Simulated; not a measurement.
A plane-wave DFT run (scalar-relativistic PAW potentials unless the input names others): input and command.

```yaml
crystal:
  lattice:
    - [4.3744680677, 0.0, 0.0]
    - [-2.1872340338, 3.7884004747, 0.0]
    - [0.0, 0.0, 9.5872944582]
  atoms:
    - { symbol: Ba, position: [0.0, 0.0, 0.0] }
    - { symbol: Ba, position: [0.0, 0.0, 0.5] }
    - { symbol: As, position: [0.3333333333, 0.6666666667, 0.75] }
    - { symbol: As, position: [0.6666666667, 0.3333333333, 0.25] }
    - { symbol: Pt, position: [0.3333333333, 0.6666666667, 0.25] }
    - { symbol: Pt, position: [0.6666666667, 0.3333333333, 0.75] }
basis:
  ecutwfc: 420
kpoints:
  mp_grid: { grid: [1, 1, 1] }
hamiltonian:
  xc: pbe
scf:
  occupations: { method: gaussian, width: 0.1 }
  max_iter: 100
output:
  forces: true
  eigenvalues: true
  stress: true
relax:
  adjacent_minimum: "off"
  f_tol: 0.01
  max_steps: 80
  cell: { stress_tol: 0.05 }
```

```bash
dft run input.yaml --threads 1 --pin off --max-ram 2560MiB --backend cpu --events-out ev --progress --plain --runs-dir out
```

Abridged log:
```
The last accepted step is kept in <dir> (removed where the run ends without a failure and the disk answers)
Pseudopotentials: kind: paw
Pseudopotential: Ba, paw, valence charge 10, recommended cutoff 420 eV (normal)
Pseudopotential: As, paw, valence charge 15, recommended cutoff 420 eV (normal)
Pseudopotential: Pt, paw, valence charge 18, recommended cutoff 420 eV (normal)
Functional definition: PBE
Crystal: 6 atoms, lattice volume = 158.883 Å³
Basis set: ecut = 420 eV, 3147 PW (Γ), exchange–correlation on 60×60×144 points (8 copies of the dense FFT grid, shifted against one another)
Bands: 52, of which v1, the nominal top of the filled ones, is band 43 counted from 1 (42 counted from 0)
Symmetry: 24 space group operations
Space group: P63/mmc (ITA 194), of the structure as read, at distance tolerance 5.4e-5 Å
k-points: 1
Initial density: superposition of atomic densities (neutral atoms: chi_scale 0, normalization atom), corrected by the library's trained network
Initial wavefunctions: pseudopotential atomic-orbital guess
Functional: x = pbe(κ = 0.804, μ = 0.21951497), c = pbe(β = 0.06672455)
SCF iter   1: F=—  HF=-46652.943285 eV  |F-HF|=—  |Δ(HF+E_count)|=         —  Δρ=3.90e-2  dr2=5.13e0  ethr=1.77e-3  ⟨swp⟩=13.0  Hψ=243  notcnv=0
SCF iter   2: F=—  HF=-46652.200994 eV  |F-HF|=—  |Δ(HF+E_count)|=   7.42e-1  Δρ=1.80e-2  dr2=1.28e0  ethr=1.77e-3  ⟨swp⟩=2.0  Hψ=107  notcnv=0  defer=4
SCF iter   3: F=—  HF=-46651.941752 eV  |F-HF|=—  |Δ(HF+E_count)|=   2.59e-1  Δρ=3.24e-3  dr2=4.03e-2  ethr=1.49e-3  ⟨swp⟩=2.0  Hψ=68  notcnv=0  defer=4
SCF iter   4: F=—  HF=-46651.933524 eV  |F-HF|=—  |Δ(HF+E_count)|=   8.23e-3  Δρ=6.61e-4  dr2=7.47e-4  ethr=4.69e-5  ⟨swp⟩=2.0  Hψ=104  notcnv=0  defer=4
SCF iter   5: F=—  HF=-46651.933272 eV  |F-HF|=—  |Δ(HF+E_count)|=   2.52e-4  Δρ=3.72e-4  dr2=1.82e-4  ethr=8.69e-7  ⟨swp⟩=2.0  Hψ=92  notcnv=0  defer=4
SCF iter   6: F=—  HF=-46651.933331 eV  |F-HF|=—  |Δ(HF+E_count)|=   5.97e-5  Δρ=1.24e-4  dr2=3.07e-5  ethr=2.11e-7  ⟨swp⟩=2.0  Hψ=91  notcnv=0  defer=4
SCF iter   7: F=—  HF=-46651.933309 eV  |F-HF|=—  |Δ(HF+E_count)|=   2.26e-5  Δρ=3.65e-5  dr2=2.59e-6  ethr=3.57e-8  ⟨swp⟩=2.0  Hψ=92  notcnv=0  defer=4
SCF iter   8: F=-46651.933311 eV  HF=-46651.933311 eV  |F-HF|=4.07e-8  |Δ(HF+E_count)|=   2.08e-6  Δρ=7.44e-6  dr2=8.65e-8  ethr=1.16e-10  ⟨swp⟩=12.0  Hψ=307  notcnv=0
SCF 1 converged in 8 iterations: F = -46651.933311 eV  dr2 = 8.65e-8
relax step   1: F+E_penalty+E_count = -46651.93331083 eV  Δ(F+E_penalty+E_count) = +0.000e0 eV  max|allowed force component| = 3.240e-24 eV/Å  Δτ_max = 0.0000 Å  P = +14.207 GPa  Ω = 158.883 Å³  (8 SCF iters, dr2 threshold 1.00e-7 eV, accepted)
Crystal: 6 atoms, lattice volume = 171.697 Å³
Basis set: ecut = 420 eV, 3385 PW (Γ), exchange–correlation on 60×60×144 points (8 copies of the dense FFT grid, shifted against one another)
Initial density: handed on by an earlier stage of this run
Initial wavefunctions: those handed on with the density
   ...
SCF iter   2: F=—  HF=-46656.525754 eV  |F-HF|=—  |Δ(HF+E_count)|=   4.86e-7  Δρ=1.25e-5  dr2=1.02e-8  ethr=4.33e-11  ⟨swp⟩=5.0  Hψ=147  notcnv=0
SCF iter   3: F=—  HF=-46656.525755 eV  |F-HF|=—  |Δ(HF+E_count)|=   1.49e-6  Δρ=5.01e-6  dr2=2.51e-9  ethr=1.18e-11  ⟨swp⟩=1.0  Hψ=52  notcnv=0
SCF iter   4: F=—  HF=-46656.525756 eV  |F-HF|=—  |Δ(HF+E_count)|=   2.80e-7  Δρ=2.74e-7  dr2=8.57e-11  ethr=2.92e-12  ⟨swp⟩=2.0  Hψ=94  notcnv=0
SCF iter   5: F=-46656.525756 eV  HF=-46656.525756 eV  |F-HF|=4.37e-11  |Δ(HF+E_count)|=  4.58e-10  Δρ=1.07e-7  dr2=3.55e-11  ethr=1.00e-12  ⟨swp⟩=1.0  Hψ=52  notcnv=0
SCF iter   6: F=-46656.525756 eV  HF=-46656.525756 eV  |F-HF|=1.46e-11  |Δ(HF+E_count)|=  2.18e-11  Δρ=3.02e-8  dr2=1.32e-12  ethr=1.00e-12  ⟨swp⟩=1.0  Hψ=52  notcnv=0
SCF iter   7: F=-46656.525756 eV  HF=-46656.525756 eV  |F-HF|=7.28e-12  |Δ(HF+E_count)|=  1.46e-11  Δρ=1.64e-8  dr2=5.72e-13  ethr=1.00e-12  ⟨swp⟩=1.0  Hψ=52  notcnv=0
SCF iter   8: F=-46656.525756 eV  HF=-46656.525756 eV  |F-HF|=2.18e-11  |Δ(HF+E_count)|=  7.28e-12  Δρ=8.45e-9  dr2=1.48e-13  ethr=1.00e-12  ⟨swp⟩=2.0  Hψ=54  notcnv=0
SCF iter   9: F=-46656.525756 eV  HF=-46656.525756 eV  |F-HF|=2.18e-11  |Δ(HF+E_count)|=  1.46e-11  Δρ=3.99e-9  dr2=2.73e-14  ethr=1.00e-12  ⟨swp⟩=3.0  Hψ=127  notcnv=0
SCF 16 converged in 9 iterations: F = -46656.525756 eV  dr2 = 2.73e-14
SCF converged after 9 iterations
Free energy (F): -46656.525756 eV
Harris-Foulkes:  -46656.525756 eV  (|F-HF|=2.18e-11)
Internal energy: -46656.462854 eV  (E = F + TS)
E sigma→0 (E₀):  -46656.494305 eV
Entropy (-TS):   -0.062902 eV (-10.484 meV/atom)
Fermi energy:    11.004927 eV
--- Forces (eV/Å), atoms counted from 1 ---
  atom   1  Ba     0.00000000     0.00000000     0.00000000
  atom   2  Ba     0.00000000     0.00000000     0.00000000
  atom   3  As     0.00000000     0.00000000     0.00000000
  atom   4  As     0.00000000     0.00000000     0.00000000
  atom   5  Pt     0.00000000     0.00000000     0.00000000
  atom   6  Pt     0.00000000     0.00000000     0.00000000
--- Stress (GPa, compression-positive) ---
        0.005646       0.000000       0.000000
        0.000000       0.005646       0.000000
        0.000000       0.000000       0.001219
  P = ⅓ Tr σ = 0.0042 GPa (0.042 kbar)
--- Relaxed structure (14 steps of the walk, 14 accepted, 2 SCFs on fresh bases) ---
  F+E_penalty+E_count = -46656.52575555 eV   max|allowed force component| = 5.465e-25 eV/Å   (the final SCF, on the basis selected at the relaxed cell)
  cell:  # Å, volume = 156.6158 Å³
    - [5.13170675, 0.0, 0.0]
    - [-2.56585337, 4.44418841, 0.0]
    - [0.0, 0.0, 6.86722715]
  atoms:
    - { symbol: Ba, position: [0.0, 0.0, 0.0] }
    - { symbol: Ba, position: [0.0, 0.0, 0.5] }
    - { symbol: As, position: [0.33333333, 0.66666666, 0.75] }
    - { symbol: As, position: [0.66666666, 0.33333333, 0.25] }
    - { symbol: Pt, position: [0.33333333, 0.66666666, 0.25] }
    - { symbol: Pt, position: [0.66666666, 0.33333333, 0.75] }
```

**Question.** What should be changed?

**Answer.** The fault is one k-point for a small cell (kpoints.mp_grid.grid: [12, 12, 4] → [1, 1, 1], the first being the value of the sound run). Setting it back cures it. The run converged all the same, with an energy at zero smearing 1.1 eV/atom above the reference's, a relaxed volume of 26.10 Å³/atom, pressure 0.00 GPa, largest force 0.000 eV/Å, gap on the mesh 0.15 eV, so convergence alone doesn't show that an input is right. A reference run from the same start on usual settings converged, and the end of its own relaxation has a relaxed volume of 26.49 Å³/atom, pressure 0.01 GPa, largest force 0.000 eV/Å, no gap on the mesh.

Time: 29 s on 1 thread of Intel(R) Xeon(R) Platinum 8259CL CPU @ 2.50GHz (Skylake/Cascade Lake) (shared host), peak memory 0.42 GiB.